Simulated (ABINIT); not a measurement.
Crystal: LiP.

```
Li P
1.0
     3.03345    0.00000    0.00000
     0.00000    3.03345    0.00000
     0.00000    0.00000    3.03345
Li P
1 1
Direct
  0.50000 0.50000 0.50000
  0.00000 0.00000 0.00000
```

The cell was built by a generator and needn't be a form met in nature.

| Quantity | Value |
| --- | --- |
| Program | ABINIT 10.8.3 (patched build) |
| Task | single point |
| Functional | PBE |
| Potentials or basis | JTH PAW PBE v2.0 |
| Cutoff | 544 eV |
| k mesh | 9 × 9 × 9 |
| Occupations | fermi-dirac, width 0.05 eV |
| Spin | no spin polarisation |

On this cell: pressure -0.3 GPa; largest force zero by symmetry; band gap on the k mesh none (metal or under the smearing width).

The same run follows on a disturbed copy (atoms moved at random, drawn with an rms of 0.05 Å):

```
CELL_PARAMETERS angstrom
3.03345 0.00000 0.00000
0.00000 3.03345 0.00000
0.00000 0.00000 3.03345
ATOMIC_POSITIONS crystal
Li 0.49570 0.48926 0.49076
P 0.00084 0.98364 0.99599
```

Q: What changes?

A: The energy (extrapolated to zero smearing) moves by +0.5 meV/atom; pressure -0.3 GPa; largest force 0.066 eV/Å; band gap on the k mesh none (metal or under the smearing width).

Forces on the atoms (eV/Å):
```
Li   0.036 -0.040  0.037
P   -0.036  0.040 -0.037
```

Run times: of two timed runs behind this (PBE single point; inputs of 2 atoms), the shorter took 10 s of wall time and the longer 71 s, on one thread of Arm Neoverse N1. Launch command: `abinit run.abi > log 2>&1`. The hosts were shared, so the times are rough.
